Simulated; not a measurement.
## ZrO₂ under strain — O-17 NMR of the central transition

Cell: an entry of the Crystallography Open Database (COD), relaxed with PBE at fixed cell and then changed (z stretched by 1 %, ions relaxed).

```
CELL_PARAMETERS angstrom
5.26000 0.00000 0.00000
0.00000 5.06800 0.00000
0.00000 0.00000 5.12777
ATOMIC_POSITIONS crystal
Zr 0.96913 0.73319 0.75203
Zr 0.03087 0.26681 0.25203
Zr 0.46913 0.26681 0.75203
Zr 0.53087 0.73319 0.25203
O 0.63341 0.93115 0.89237
O 0.36659 0.06885 0.39237
O 0.13341 0.06885 0.89237
O 0.86659 0.93115 0.39237
O 0.76879 0.46200 0.99960
O 0.23121 0.53800 0.49960
O 0.26879 0.53800 0.99960
O 0.73121 0.46200 0.49960
```

Atoms are numbered from 1 in the order listed; like atoms form one site, named after its first atom.

Computed with an electronic-structure code: DFT, PBE, plane waves and PAW, scalar-relativistic, 420 eV cutoff, Γ-centred 6×6×6 k-points, Fermi–Dirac smearing 0.02 eV.

O-17 has I = 5/2 and Q = -25.58 mb (Pyykkö 2018); at 11.7 T its Larmor frequency is ν₀ = 67.6 MHz. Only the quadrupole interaction is simulated: positions count from each site's isotropic chemical shift, and J coupling is left out, as are shift anisotropy and dipolar coupling, which fast spinning averages.

Task: Give C_Q, η, the quadrupolar product P_Q = |C_Q|(1 + η²/3)^½, the second-order isotropic shift and the breadth of the pattern (fast magic-angle spinning) for each O site.

Result: 

```
site                               first shell  C_Q (MHz)     η  P_Q (MHz)  δ_QIS (ppm)  breadth (kHz)
  O5  3 Zr at 2.04–2.17 Å; also 1 Zr at 3.27 Å       1.61  0.66       1.72        -3.89          0.607
  O9                       4 Zr at 2.13–2.27 Å      -1.21  0.16       1.22        -1.95          0.296
```

δ_QIS = −(ν_Q²/30ν₀²)[I(I+1) − 3/4](1 + η²/3) × 10⁶ ppm with ν_Q = 3|C_Q|/[2I(2I−1)]; it falls as 1/B₀² in ppm, and the breadth as 1/B₀ in kHz.

Without spin–orbit coupling (the program notes it for Zr) the gradients can shift by some per cent, and by up to a factor of two, as the program warns.

The relaxation (6 steps) took 17 s of wall time (64 s of CPU time) and 0.89 GiB at its peak, on 4 threads of AMD EPYC 9R45 (Zen 5) (x86_64; 16 cores open to the job, memory cap 8.0 GiB, no GPU), a shared host with a load of 0.3 a core.
